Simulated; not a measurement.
## EuCd, relaxed from a CsCl-type start to space group P4/mmm (read at 0.02 Å)

Level of theory: DFT, PBE, scalar-relativistic, collinear spin; plane waves to 420 eV with PAW datasets, 10×10×5 k-mesh, Gaussian smearing of 0.05 eV. The datasets are the program's generated set soft_2.

```
CELL_PARAMETERS angstrom
3.90136 0.00000 0.00000
0.00000 3.94262 3.94262
0.00000 0.00000 7.88523
ATOMIC_POSITIONS crystal
Eu 0.00000 0.00000 0.00000
Cd 0.50000 0.50000 0.00000
Eu 0.00000 0.00000 0.50000
Cd 0.50000 0.50000 0.50000
```

The structure was built from a prototype; whether the compound forms in it isn't claimed.

Magnetic state: antiferromagnetic, site spin moments Eu 6.89, -6.89 μB.

The run above is the reference. The same cell was run again with other input settings; several of them aren't fit for production, so the rows show the settings' effect and aren't properties of the material.

| keys changed | outcome | ΔE (meV/atom) | P (GPa) | gap on the mesh (eV) | cell moment (μB) | largest force component (eV/Å) | SCF iterations | rough core-seconds | new warnings |
| --- | --- | --- | --- | --- | --- | --- | --- | --- | --- |
| none (reference) | converged | 0.0 | 0.0 | metal | 0.00 | 0.000 | – | – | – |
| scf.eigensolver.kind: "davidson"; scf.algorithm: "direct_min" | converged | 0.0 | 0.0 | metal | 0.00 | 0.000 | 11 | 160 | – |
| scf.mixing.algorithm: "anderson"; scf.mixing.beta: 0.3; scf.mixing.ndim: 2 | converged | 0.0 | 0.0 | metal | 0.00 | 0.000 | 27 | 100 | – |

ΔE is the energy with the smearing extrapolated to zero. It is left out where the change alters the Hamiltonian or the spin treatment. The varied runs start from atomic densities (corrected by the program's trained start where that serves), with the default search for lower states unless a row changes it, while the reference went on from a saved state, so a magnet may end in another state whatever the setting.

What happens with these changes: hamiltonian.pseudopotentials: {"kind": "nc", "accuracy": "standard"}?

outcome refused, SCF iterations 0, rough core-seconds 0.1.

What happens with these changes: hamiltonian.xc: "pbe" → "revpbe"; scf.convergence.dr2_threshold: 1e-08; scf.occupations.method: "gaussian" → "cold"; scf.occupations.width: 0.05 → 0.1?

outcome converged, P (GPa) 1.2, gap on the mesh (eV) metal, cell moment (μB) 0.00, largest force component (eV/Å) 0.000, SCF iterations 57, rough core-seconds 160, new warnings stress scf threshold loose.

Of the reference: Without a U the 4f levels of Eu lie too near the Fermi level, so their share of the states there, and what hangs on it, is overstated. For elements this heavy, spin–orbit coupling would shift levels and gaps; it isn't included here. The run wasn't fully tested for a lower electronic state. Site moments are of spin, integrated over atomic spheres.

Hardware used for the timed runs behind this: 2 threads of Arm Neoverse V2. The hosts were shared with other jobs. The program was a development build.
